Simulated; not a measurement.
A free-standing MoSi2N4-type monolayer of WSi₂N₄, relaxed with r2SCAN in a PAW code. In-plane lattice: a = 2.896 Å, b = 2.896 Å, γ = 120.0°; thickness between the outer nuclei 6.96 Å. Around W lie 6 N at 2.09 Å and 6 W at 2.90 Å; around N lie 1 Si at 1.74 Å and 3 W at 2.09 Å; around Si lie 4 N at 1.74 Å; around N lie 3 Si at 1.74 Å.

The axes x, y and z are those of this cell:
```yaml
crystal:
  lattice:
    - [2.89579, 0.00000, 0.00000]
    - [-1.44789, 2.50783, 0.00000]
    - [0.00000, 0.00000, 37.76079]
  atoms:
    - { symbol: W, position: [0.00000, 0.00000, 0.34427] }
    - { symbol: N, position: [0.33333, 0.66667, 0.37741] }
    - { symbol: N, position: [0.33333, 0.66667, 0.31114] }
    - { symbol: Si, position: [0.33333, 0.66667, 0.42336] }
    - { symbol: Si, position: [0.33333, 0.66667, 0.26519] }
    - { symbol: N, position: [0.66667, 0.33333, 0.43641] }
    - { symbol: N, position: [0.66667, 0.33333, 0.25214] }
```
Periodic in the plane only; c spans the vacuum.

Unstrained: PBE gives an indirect gap of 2.124 eV, from Γ to K; the least direct gap is 2.422 eV at K. With r2SCAN the valence top lies at Γ and the conduction bottom at K, 2.224 eV higher; the smallest vertical gap, at K, is 2.568 eV. With HSE06 the valence top lies at Γ and the conduction bottom at K, 2.699 eV higher; the smallest vertical gap, at K, is 2.998 eV. Meshes: PBE 12×12×1, r2SCAN 12×12×1, HSE06 6×6×1. Strains are changes of length per length. After each strain the atoms were relaxed again with r2SCAN within the symmetry that the strain leaves, so tilts or polar shifts that break it weren't tested; points keep the names that they have in the unstrained zone. The cell comes from a prototype generator: it can be a known phase or a hypothetical one. Spin polarisation is off.

**Question.** Estimate what uniaxial +2.0 % along x, other directions held does to the gap.

**Answer.** PBE: the gap goes from 2.124 to 1.871 eV (-0.253 eV); the edges go from Γ → K to Γ → (0.339, 0.331, 0). r2SCAN: the gap goes from 2.224 to 1.962 eV (-0.262 eV); the edges go from Γ → K to Γ → (0.339, 0.331, 0). HSE06: the gap goes from 2.699 to 2.418 eV (-0.281 eV); the edges go from Γ → K to Γ → (0.339, 0.331, 0). The r2SCAN energy rises by 7.4 meV an atom.

**Question.** Estimate what uniaxial +3.0 % along x, other directions held does to the gap.

**Answer.** PBE: the gap goes from 2.124 to 1.756 eV (-0.368 eV); the edges go from Γ → K to Γ → Γ–K (0.98). r2SCAN: the gap goes from 2.224 to 1.842 eV (-0.382 eV); the edges go from Γ → K to Γ → Γ–K (0.98). HSE06: the gap goes from 2.699 to 2.290 eV (-0.409 eV); the edges go from Γ → K to Γ → Γ–K (0.98). The r2SCAN energy rises by 16.4 meV an atom.

**Question.** Apply uniaxial -1.0 % along x, other directions held. How far does the gap move, against the unstrained cell?

**Answer.** PBE: the gap goes from 2.124 to 2.263 eV (+0.139 eV); the edges go from Γ → K to Γ → (0.331, 1/3, 0). r2SCAN: the gap goes from 2.224 to 2.367 eV (+0.143 eV); the edges go from Γ → K to Γ → (0.331, 1/3, 0). HSE06: the gap goes from 2.699 to 2.852 eV (+0.153 eV); the edges go from Γ → K to Γ → (0.331, 1/3, 0). The r2SCAN energy rises by 2.0 meV an atom.

**Question.** Estimate what uniaxial +1.0 % along x, other directions held does to the gap.

**Answer.** PBE: the gap goes from 2.124 to 1.994 eV (-0.130 eV). r2SCAN: the gap goes from 2.224 to 2.090 eV (-0.134 eV). HSE06: the gap goes from 2.699 to 2.555 eV (-0.144 eV). The r2SCAN energy rises by 1.9 meV an atom.

**Question.** Estimate what uniaxial -2.0 % along x, other directions held does to the gap.

**Answer.** PBE: the gap goes from 2.124 to 2.297 eV (+0.173 eV); the edges move from Γ → K to Γ → M [(1/2, 0, 0)]. r2SCAN: the gap goes from 2.224 to 2.520 eV (+0.296 eV). HSE06: the gap goes from 2.699 to 3.016 eV (+0.317 eV). The r2SCAN energy rises by 8.1 meV an atom.

**Question.** Estimate what uniaxial -3.0 % along x, other directions held does to the gap.

**Answer.** PBE: the gap goes from 2.124 to 2.332 eV (+0.208 eV); the edges move from Γ → K to Γ → M [(1/2, 0, 0)]. r2SCAN: the gap goes from 2.224 to 2.681 eV (+0.457 eV). HSE06: the gap goes from 2.699 to 3.189 eV (+0.490 eV). The r2SCAN energy rises by 18.5 meV an atom.

Spin-orbit coupling is left out, which matters wherever the heavy atoms make up the band edges.

Where an edge lies off the special points, it is a point of the mesh or the k point where a search put PBE's edge or least direct gap, reused for the other functionals, whose own edges may lie a little apart.

Coordinates of k points refer to the reciprocal vectors of the primitive cell of the runs.

The meshes of the hybrids are coarse, so their gaps aren't converged to the digits shown.

Wall time of the runs with 7 atoms in the input: PBE single point (7 runs), 8.1 to 17 s each on 2 threads; HSE06 single point (7 runs), 24 to 57 s each on one NVIDIA H100 GPU, with 2 threads; r2SCAN single point (7 runs), 17 to 35 s each on 2 threads. They ran on 2 threads of AMD EPYC 7R13 (Zen 3), plus one NVIDIA H100 GPU for 7 of the runs. Each time covers all that its run computed. The hosts were shared with other jobs. The program was a development build.
